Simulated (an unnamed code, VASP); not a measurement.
**C4F in VASP and in the unnamed code**

Contents of INCAR:

```
PREC = Accurate ; ENCUT = 520
EDIFF = 1E-6 ; ISMEAR = 0
SIGMA = 0.1 ; LREAL = False
LASPH = True ; NELM = 100
ALGO = Normal ; ISIF = 2
LWAVE = False ; LCHARG = False
LDIPOL = True ; IDIPOL = 3
DIPOL = 0.5 0.5 0.256 ; GGA = PE
IVDW = 12 ; NBANDS = 34
```

The input KPOINTS:

```
Automatic mesh
0
Gamma
  6 6 1
```

POSCAR

```
C4F
1.0
    4.9314379192      0.0000000000      0.0000000000
   -2.4657189596      4.2707505152      0.0000000000
    0.0000000000      0.0000000000     18.0000000000
C F
8 2
Direct
    0.1666666667      0.3333333333      0.2222222222
    0.1666666667      0.8333333333      0.2222222222
    0.6666666667      0.3333333333      0.2222222222
    0.6666666667      0.8333333333      0.2222222222
    0.3333333333      0.1666666667      0.2222222222
    0.3333333333      0.6666666667      0.2222222222
    0.8333333333      0.1666666667      0.2222222222
    0.8333333333      0.6666666667      0.2222222222
    0.3661647960      0.5000000000      0.3888888889
    0.6338352040      0.5000000000      0.3888888889
```

Input for the unnamed code:

```yaml
crystal:
  lattice:
    - [4.9314379192, 0.0, 0.0]
    - [-2.4657189596, 4.2707505152, 0.0]
    - [0.0, 0.0, 18.0]
  atoms:
    - { symbol: C, position: [0.1666666667, 0.3333333333, 0.2222222222] }
    - { symbol: C, position: [0.1666666667, 0.8333333333, 0.2222222222] }
    - { symbol: C, position: [0.6666666667, 0.3333333333, 0.2222222222] }
    - { symbol: C, position: [0.6666666667, 0.8333333333, 0.2222222222] }
    - { symbol: C, position: [0.3333333333, 0.1666666667, 0.2222222222] }
    - { symbol: C, position: [0.3333333333, 0.6666666667, 0.2222222222] }
    - { symbol: C, position: [0.8333333333, 0.1666666667, 0.2222222222] }
    - { symbol: C, position: [0.8333333333, 0.6666666667, 0.2222222222] }
    - { symbol: F, position: [0.366164796, 0.5, 0.3888888889] }
    - { symbol: F, position: [0.633835204, 0.5, 0.3888888889] }
basis:
  ecutwfc: 420
kpoints:
  mp_grid: { grid: [6, 6, 1] }
hamiltonian:
  xc: pbe
  dispersion: d3bj
scf:
  occupations: { method: gaussian, width: 0.1 }
output:
  forces: true
  eigenvalues: true
efield:
  axis: 3
  dipole_correction: true
  ramp_width: 0.04
```

Alike in both runs: task single point; functional PBE; dispersion D3(BJ); k mesh 6 × 6 × 1; occupations gaussian, width 0.1 eV; no spin polarisation.

```csv
,VASP,unnamed code
version,VASP 6.6.1,unnamed code
potentials or method,"VASP PAW PBE potentials, release 64 (C, F)","scalar-relativistic, plane waves, PAW"
plane-wave cutoff (eV),520,420
valence electrons in the cell,46,46
```

|  | VASP | unnamed code | unnamed code less VASP |
| --- | --- | --- | --- |
| gap on the k mesh at the Fermi level (eV) | none | none | - |
| rms of the force components (eV/Å) | 1.396 | 1.211 | -0.1849 |
| work function, face that differs most (eV) | 4.47 | 4.41 | -0.065 |

Atom by atom the forces differ by 0.185 eV/Å (rms over components). A gap of «none» marks a metal or a gap that the smearing closes.

Run times:

|  | VASP | unnamed code |
| --- | --- | --- |
| wall time | not given | 13 s |
| run on | 1 core | 1 thread |
| processor | AMD EPYC 9R45 (Zen 5) | Arm Neoverse V1 |
| launch command | `mpirun -np 1 vasp_std > vasp.out` | `dft run input.yaml --threads 1 --pin off --max-ram 3072MiB --backend cpu --events-out ev --progress --plain --runs-dir out` |

Each time is that of a single run on a shared host, so it is rough. A time includes anything else that the run computed. The unnamed code was a development build. These times show the scale of the cost.
